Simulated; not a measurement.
Computed with DFT PBE, scalar-relativistic, plane waves, PAW. Settings: cutoff 420 eV, Γ-centred meshes spaced at most about 0.3 Å⁻¹, and about 0.25 Å⁻¹ or finer for metals (2π included), Gaussian smearing. No spin polarisation in the final relaxations.

These are static total energies at zero pressure.

Compare these two cells of Si2IrPd2, each relaxed at this level.

A.

```yaml
crystal:
  lattice:
    - [3.80453, 0.00000, 0.00000]
    - [0.00000, 3.80453, 0.00000]
    - [0.00000, 0.00000, 5.34669]
  atoms:
    - { symbol: Si, position: [0.00000, 0.50000, 0.50000] }
    - { symbol: Si, position: [0.50000, 0.00000, 0.50000] }
    - { symbol: Pd, position: [0.50000, 0.50000, 0.23491] }
    - { symbol: Pd, position: [0.50000, 0.50000, 0.76509] }
    - { symbol: Ir, position: [0.00000, 0.00000, 0.00000] }
```

B.

```yaml
crystal:
  lattice:
    - [3.70120, 0.00000, 0.00000]
    - [0.00000, 3.70120, 0.00000]
    - [0.00000, 0.00000, 5.49844]
  atoms:
    - { symbol: Si, position: [0.50000, 0.50000, 0.79725] }
    - { symbol: Si, position: [0.50000, 0.50000, 0.20275] }
    - { symbol: Pd, position: [0.50000, 0.00000, 0.50000] }
    - { symbol: Pd, position: [0.00000, 0.50000, 0.50000] }
    - { symbol: Ir, position: [0.00000, 0.00000, 0.00000] }
```

**Question.** Which is lower in energy, and by how much?

**Answer.** B is lower, by 234 meV/atom. A has space group P4/mmm (No. 123), 15.5 Å³/atom and no gap on its mesh; B has space group P4/mmm (No. 123), 15.1 Å³/atom and no gap. Counting Si atoms around Ir and Pd (those within 1.25 times the shortest such distance or 1.15 times the sum of covalent radii, 1.27 where that leaves under three; the shortest distance is added where it exceeds 1.18 times the sum of covalent radii), A has Pd 4, Ir 8 from 3.3 Å and B has Pd 4, Ir 8. B holds Si–Si pairs (shortest 2.23 Å); in A the shortest Si–Si distance is 2.69 Å, near bonding range too. Even the lower one lies +0.04 eV/atom against the reference forms of the elements (uncorrected), so neither is stable at this level. In A, Si has 4 Pd at 2.37 Å, 4 Si at 2.69 Å and 4 Ir at 3.28 Å; Pd is surrounded by 4 Si at 2.37 Å, 1 Pd at 2.51 Å, 1 Pd at 2.83 Å and 4 Ir at 2.97 Å; Ir is surrounded by 8 Pd at 2.97 Å and 8 Si at 3.28 Å. In B, around Si lie 1 Si at 2.23 Å, 4 Pd at 2.47 Å and 4 Ir at 2.84 Å; Pd is surrounded by 4 Si at 2.47 Å and 4 Pd at 2.62 Å; Ir is surrounded by 8 Si at 2.84 Å. Both come from invented guesses. A third cell relaxed alike, in P-3m1, lies 0.51 eV/atom below the lower of the two.

Spin–orbit coupling, which can matter for Ir, is left out. Cells relaxed within their symmetry can be saddle points.

Run times: 3 of the runs behind this (PBE cell relaxation; inputs of 5 atoms) took 1.7 to 2.3 min of wall time each, on one thread of Intel Xeon at 2.7 GHz. Launch command: `dft run input.yaml --threads 1 --pin off --max-ram 2560MiB --backend cpu --events-out ev --progress --plain --runs-dir out`. The hosts were shared, so the times are rough. The program was a development build.
